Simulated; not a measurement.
# BW, relaxed

Wanted: the geometry at rest of BW (a known structure type filled with other elements, at an estimated volume), relaxing cell and atoms, and its electronic structure there.

Method: DFT, PBE, no spin polarisation, plane waves, PAW.

**1. The cell**

The structure is hexagonal, space group P-6m2 (No. 187). Conventional cell: a = 2.894 Å, b = 2.894 Å, c = 2.832 Å, α = 90.00°, β = 90.00°, γ = 120.00°. W (site symmetry -6m2) has 6 B at 2.19 Å as nearest neighbours. B (site symmetry -6m2) is surrounded by 6 W at 2.19 Å.

Its coordinates follow in the input file.

The first density is read from a saved solution for the starting cell.

**2. Relaxing**

The input, input.yaml:

```yaml
crystal:
  lattice:
    - [2.893664, 0.0, 0.0]
    - [-1.446832, 2.505989, 0.0]
    - [0.0, 0.0, 2.831759]
  atoms:
    - { symbol: W, position: [0.0, 0.0, 0.0] }
    - { symbol: B, position: [0.6667, 0.3333, 0.5] }
  symmetry: { tolerance: 0.0003 }
kpoints:
  mp_grid: { grid: [12, 12, 11], shift: [0, 0, 0] }
magnetization:
  spin_polarized: false
scf:
  occupations: { method: fermi_dirac }
  lower_state_search: "off"
hamiltonian:
  pseudopotentials: { kind: paw }
  xc: pbe
basis:
  ecutwfc: 420
  fft_grid_basis: typed
relax:
  max_steps: 40
  cell: { p_target: 0.0 }
output:
  forces: true
  stress: true
  eigenvalues: true
  bader: true
  populations: true
  elf: true
  write_potential: true
  volumetric_format: npy
  dos:
    e_range: [-12, 8]
    de: 0.05
    projected: { site_lists: { B: [B], W: [W] } }
checkpoint:
  read: saved_state
```

Command:

```console
dft run input.yaml --threads 2 --pin off --max-ram 2560MiB --backend cpu --events-out ev --progress --plain --runs-dir out
```

What does the calculation give? Wanted: moves; energy gained; largest move; cell; volume; pressure at the end; character; Bader charges.

The runs gave:

```
                                                 quantity                                                                       value
                                                    moves                                                                           5
                                            energy gained                                                              167.0 meV/atom
                                             largest move                                                                      0.00 Å
                     space group (0.01 Å), before / after                                                               P-6m2 / P-6m2
                                                     cell  a = 2.975 Å, b = 2.975 Å, c = 3.011 Å, α = 90.00°, β = 90.00°, γ = 120.00°
                                                   volume                                                     11.54 Å³/atom (+12.4 %)
                                      pressure at the end                                                                    0.00 GPa
           formation energy (elements from separate runs)                                                                0.08 eV/atom
                                                character                                                                       metal
density of states, mean within 0.25 eV of the Fermi level                                                         1.9 per eV per cell
                                            Bader charges                                                          W +0.84, B -0.84 e
```

What this shows: The volume grew by 12.4 %, and the atoms end where they began within the cell; the energy fell by 167.0 meV per atom. The run held to 12 symmetry operations, so a lower structure without them is not ruled out. Bands cross the Fermi level: a metal; within 0.25 eV of the Fermi level the density of states averages 1.9 per eV per cell, mostly W d (66 %) and B p (28 %). Against the elements' reference phases (W bcc, alpha-rhombohedral (B12); separate runs with the same functional) the formation energy is 0.08 eV per atom, so at this geometry it is not bound against them. By Bader's partition W gives up most (+0.84 e) and B takes most (-0.84 e), against the order of Pauling's electronegativities.

Run time: the run behind this (2 atoms in its input) took 43 s on 2 threads of Arm Neoverse N1, with a peak memory of 0.35 GiB. The host was shared with other jobs. The program was a development build.
